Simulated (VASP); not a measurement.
VASP 6.6.1 run: BeSe

INCAR

```
NSW = 0
ALGO = Normal
LASPH = .TRUE.
ISMEAR = 0
LWAVE = .FALSE.
NELM = 74
ISIF = 2
NBANDS = 11
PREC = Accurate
LREAL = .FALSE.
EDIFF = 1E-7
SIGMA = 0.01
ENCUT = 520
LCHARG = .FALSE.
IBRION = -1
GGA = AM
```

KPOINTS

```
KPOINTS created by Atomic Simulation Environment
0
Gamma
8 8 8
0 0 0
```

POSCAR

```
Be Se
 1.0000000000000000
    -0.0000000000000000    2.5810353744964103    2.5810353744964103
     2.5810353744964103    0.0000000000000000    2.5810353744964103
     2.5810353744964103    2.5810353744964103    0.0000000000000000
 Be  Se
   1   1
Cartesian
  0.0000000000000000  0.0000000000000000 -0.0000000000000000
  1.2905176872482054  1.2905176872482054  1.2905176872482054
```

The recommended PBE PAW datasets give the neutral cell 8 valence electrons.

Command

```
mpirun -np 1 vasp_std
```

Question: Predict the outcome of this run.

Answer: It converged. Results: gap between bands v and c on the k mesh 2.57 eV; least direct gap on the k mesh 4.23 eV; pressure -0.8 GPa. Band v is the last that the valence electrons fill when counted band by band, and c is the next.

OSZICAR

```
N       E                     dE             d eps       ncg     rms          rms(c)
DAV:   1     0.203664020798E+02    0.20366E+02   -0.35753E+03   638   0.605E+02
DAV:   2    -0.800822868241E+01   -0.28375E+02   -0.26953E+02   859   0.108E+02
DAV:   3    -0.918464388703E+01   -0.11764E+01   -0.11747E+01   826   0.221E+01
DAV:   4    -0.918931178266E+01   -0.46679E-02   -0.46673E-02   780   0.157E+00
DAV:   5    -0.918932512671E+01   -0.13344E-04   -0.13344E-04   784   0.878E-02    0.326E+00
DAV:   6    -0.910757433704E+01    0.81751E-01   -0.45589E-02   742   0.106E+00    0.201E+00
DAV:   7    -0.907743358569E+01    0.30141E-01   -0.74834E-02   763   0.141E+00    0.251E-01
DAV:   8    -0.907859078124E+01   -0.11572E-02   -0.20735E-03   728   0.250E-01    0.861E-02
DAV:   9    -0.907897026691E+01   -0.37949E-03   -0.52268E-04   779   0.133E-01    0.370E-02
DAV:  10    -0.907897426525E+01   -0.39983E-05   -0.19662E-05   764   0.231E-02    0.154E-02
DAV:  11    -0.907898836948E+01   -0.14104E-04   -0.24619E-05   740   0.286E-02    0.197E-03
DAV:  12    -0.907898851774E+01   -0.14826E-06   -0.73363E-07   826   0.452E-03    0.671E-04
DAV:  13    -0.907898862035E+01   -0.10261E-06   -0.11178E-07   740   0.212E-03    0.727E-04
DAV:  14    -0.907898863482E+01   -0.14464E-07   -0.46493E-09   413   0.422E-04
   1 F= -.90789886E+01 E0= -.90789886E+01  d E =-.251590E-28
```

On sound settings r²SCAN gives a gap of 3.12 eV on its mesh and a pressure of 0.3 GPa for the intended cell.

Timing: the VASP run behind this (2 atoms in its input) needed 13 s of wall time on one MPI rank of Intel Xeon Platinum 8488C. The host was shared with other jobs.
